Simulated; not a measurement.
## Structure relaxation of ZnCu2

All numbers below come from DFT PBE, scalar-relativistic, plane waves, PAW. Cutoff 420 eV, Γ-centred k mesh, Gaussian smearing, no spin polarisation in the final step.

The start puts ZnCu2 on the MoSi2 (C11b) structure type (I4/mmm, No. 139), with Zn in place of Mo, Cu in place of Si, at a guessed volume.

```
CELL_PARAMETERS angstrom
-1.53905 1.53905 3.77548
1.53905 -1.53905 3.77548
1.53905 1.53905 -3.77548
ATOMIC_POSITIONS crystal
Zn 0.00000 0.00000 0.00000
Cu 0.66500 0.66500 0.00000
Cu 0.33500 0.33500 0.00000
```

Cell and atoms relax at zero pressure; the relaxation can't lower the symmetry of the start. After a coarse first stage the cell is made exact in the group found at 0.06 Å.

Energies over the elements count from the elements' standard structures at the same level, with no empirical corrections.

**Question.** Which crystal results?

**Answer.** It keeps I4/mmm (No. 139). The result has the MoSi2 (C11b) structure. Conventional cell: a = 2.998 Å, c = 8.458 Å. Zn has 8 Cu at 2.55 Å, 2 Cu at 2.81 Å and 4 Zn at 3.00 Å; Cu has 4 Cu at 2.53 Å, 4 Zn at 2.55 Å, 1 Zn at 2.81 Å and 5 Cu at 2.85–3.00 Å.

```cif
data_structure
_symmetry_space_group_name_H-M 'I4/mmm'
_symmetry_Int_Tables_number 139
_cell_length_a 2.9979
_cell_length_b 2.9979
_cell_length_c 8.4579
_cell_angle_alpha 90.000
_cell_angle_beta 90.000
_cell_angle_gamma 90.000
_cell_volume 76.01
loop_
_atom_site_label
_atom_site_type_symbol
_atom_site_symmetry_multiplicity
_atom_site_Wyckoff_symbol
_atom_site_fract_x
_atom_site_fract_y
_atom_site_fract_z
_atom_site_occupancy
Zn1 Zn 2 a 0.00000 0.00000 0.00000 1
Cu1 Cu 4 e 0.50000 0.50000 0.16826 1
```

**Question.** What are its volume, energy, density and gap?

**Answer.** The volume per atom is 12.67 Å³. The density is 8.41 g/cm³. The energy over the elements is -0.05 eV/atom and the gap on the 22×22×22 mesh is 0 eV (a metal).

The final run used a 22×22×22 mesh on its 3-atom cell and 0.10 eV smearing. The k mesh leaves about 4 meV/atom of noise in metals. A structure relaxed within its symmetry needn't be a true minimum. The steps took about 13 core-minutes in all.

Hardware used for the timed run behind this: one thread of Intel Xeon at 2.5 GHz (Skylake/Cascade Lake). The host was shared with other jobs. The program was a development build.
